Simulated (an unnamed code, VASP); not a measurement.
## Cr: VASP beside the unnamed code

```
Cr
1.0
    -1.47142    1.47142    1.47142
     1.47142   -1.47142    1.47142
     1.47142    1.47142   -1.47142
Cr
1
Cartesian
  0.0000 0.0000 0.0000
```

Alike in both runs: task single point; functional RPBE; k mesh 25 × 25 × 25; occupations fermi-dirac, width 0.1 eV; no spin polarisation.

```csv
,VASP,unnamed code
version,VASP 6.6.1,unnamed code
potentials or method,"VASP PAW PBE potentials, release 64 (Cr_pv)","plane waves (420 eV) with PAW, scalar-relativistic"
plane-wave cutoff (eV),520,420
valence electrons in the cell,12,14
```

|  | VASP | unnamed code | unnamed code less VASP |
| --- | --- | --- | --- |
| pressure (GPa) | -16.1 | -15.8 | +0.30 |

The two sets of potentials don't hold the same shells in valence.

Caveats: so large a pressure means that the cell lies far from this level's equilibrium, or that cutoff or potentials fall short (VASP); the potentials were made for another functional, which shifts forces and pressure (VASP); the run has no spin polarisation. Spin polarisation is off, so any magnetic state and its effect on volume and gap are missing.
